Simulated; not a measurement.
All cells below were computed with r2SCAN (plane-wave PAW, no spin polarisation, atoms fixed as given).

Problem. Which of them gave these results: no gap, pressure 2.5 GPa, largest force 1.32 eV/Å, largest positive Bader charge +1.00 e?
A.
BaMg2Tl2 (500 eV, 8×8×4 mesh on the cell that ran, as a rule the primitive one, fermi-dirac 0.0816 eV)
```cif
data_structure
_symmetry_space_group_name_H-M 'P-3m1'
_symmetry_Int_Tables_number 164
_cell_length_a 4.7836
_cell_length_b 4.7836
_cell_length_c 8.0908
_cell_angle_alpha 90.000
_cell_angle_beta 90.000
_cell_angle_gamma 120.000
_cell_volume 160.34
loop_
_atom_site_label
_atom_site_type_symbol
_atom_site_symmetry_multiplicity
_atom_site_Wyckoff_symbol
_atom_site_fract_x
_atom_site_fract_y
_atom_site_fract_z
_atom_site_occupancy
Tl1 Tl 2 d 0.66667 0.33333 0.26410 1
Mg1 Mg 2 d 0.66667 0.33333 0.62740 1
Ba1 Ba 1 a 0.00000 0.00000 0.00000 1
```
B.
CsPt3 (500 eV, 8×8×8 mesh on the cell that ran, as a rule the primitive one, fermi-dirac 0.0105 eV)
Space group Pm-3m (No. 221). a = 4.496 Å, b = 4.496 Å, c = 4.496 Å, α = 90.00°, β = 90.00°, γ = 90.00°
| atom | site | symmetry | x | y | z |
| --- | --- | --- | --- | --- | --- |
| Cs | 1a | m-3m | 0.0000 | 0.0000 | 0.0000 |
| Pt | 3c | 4/mm.m | 0.0000 | 0.5000 | 0.5000 |
C.
CsTlCl3 (500 eV, 3×3×3 mesh on the cell that ran, as a rule the primitive one, fermi-dirac 0.1 eV)
```
Cs Cl Tl
1.0
     7.58549    0.14273   -0.09309
    -3.66913    6.52303    0.02286
    -0.07965   -0.02339    6.68484
Cs Cl Tl
2 6 2
Direct
  0.64982 0.29076 0.24310
  0.30937 0.65748 0.75427
  0.16306 0.83112 0.26227
  0.32178 0.17127 0.74414
  0.14833 0.33155 0.25289
  0.84180 0.15558 0.74535
  0.67339 0.83344 0.22822
  0.85533 0.65352 0.75938
  0.01029 0.99638 0.00059
  0.99725 0.00205 0.47895
```

Solution. C. The others gave BaMg2Tl2: no gap, 1.9 GPa; CsPt3: no gap, -8.5 GPa.

Origins: BaMg2Tl2, a known structure type with other elements, at an estimated volume; CsPt3, a known structure type with other elements, at an estimated volume; CsTlCl3, a known structure type with other elements, at an estimated volume. Caveats for one or more cells: many states at the Fermi level without spin polarisation, so a magnetic state may lie lower; the Fermi level lies in a narrow band between gaps, which spin or distortion may split; the k mesh is coarse if the cell is a metal.

Run times: 3 timed runs behind this (inputs of 4 to 10 atoms) needed 25 s to 1.8 min of wall time each, on one thread (processor not recorded). The program was a development build.
